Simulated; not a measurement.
All numbers below come from DFT PBE, scalar-relativistic, plane waves, PAW. All cells share a 420 eV cutoff and Γ-centred k meshes spaced about 0.3 Å⁻¹ or finer (0.25 for metals, 2π included). Collinear spin where magnetic atoms keep a moment.

Relaxed structures of Ru2S3, with energies over the first row. Coordination counts S atoms around Ru (those within 1.25 times the shortest such distance or 1.15 times the sum of covalent radii; a plus sign parts nearer from farther groups).

```
#   form                sites  V (Å³/atom)  coordination  ΔE (meV/atom)     moments
1  P-6m2      Ru 2g; S 2i, 1d         16.4        Ru 3+3              0  no moments
2   P4mm  Ru 2c; S 1a, 1b, 1b         23.5          Ru 6            114  no moments
```

A further structure, relaxed alike (no moments):

```yaml
crystal:
  lattice:
    - [3.45143, 0.00000, 0.00000]
    - [-1.72572, 2.98903, 0.00000]
    - [0.00000, 0.00000, 9.24238]
  atoms:
    - { symbol: Ru, position: [0.33333, 0.66667, 0.18772] }
    - { symbol: Ru, position: [0.66667, 0.33333, 0.81228] }
    - { symbol: S, position: [0.33333, 0.66667, 0.70037] }
    - { symbol: S, position: [0.66667, 0.33333, 0.29963] }
    - { symbol: S, position: [0.00000, 0.00000, 0.00000] }
```

Q: Place it among the others.

A: It falls between rows 1 and 2, 91 meV/atom above row 1, with space group P-3m1 (No. 164) and 19.1 Å³/atom. Counting S atoms around Ru, this cell and row 1 both have Ru 3+3. Around Ru lie 3 S at 2.25 Å and 3 S at 2.64 Å; around S on a site of symmetry 3m lie 3 Ru at 2.25 Å; S on a site of symmetry -3m has 6 Ru at 2.64 Å.

The k mesh leaves some 4 meV/atom of noise in the energy of each metallic cell. Weakly bound directions are ill-defined at this level, which has no dispersion term (P-3m1, P4mm), and this can change margins and order among such cells. Trial moments fell under 0.15 μB along the way in P-6m2, P-3m1 and P4mm; another start might hold them. With atoms moved at random, row 1 came back. Row 2 and the further cell had no clear such test and can be saddle points.

Wall-clock times, where recorded: PBE cell relaxation (6 runs, 5 atoms), 22 s to 3.9 min each on one thread; PBE phonon run, 3.3 min on 3 threads. They ran on Arm Neoverse V1. Launch command of the longest: `dft run input.yaml --threads 1 --pin off --max-ram 2560MiB --backend cpu --events-out ev --progress --plain --runs-dir out`. This isn't a like-for-like benchmark. The hosts were shared with other jobs. The program was a development build.
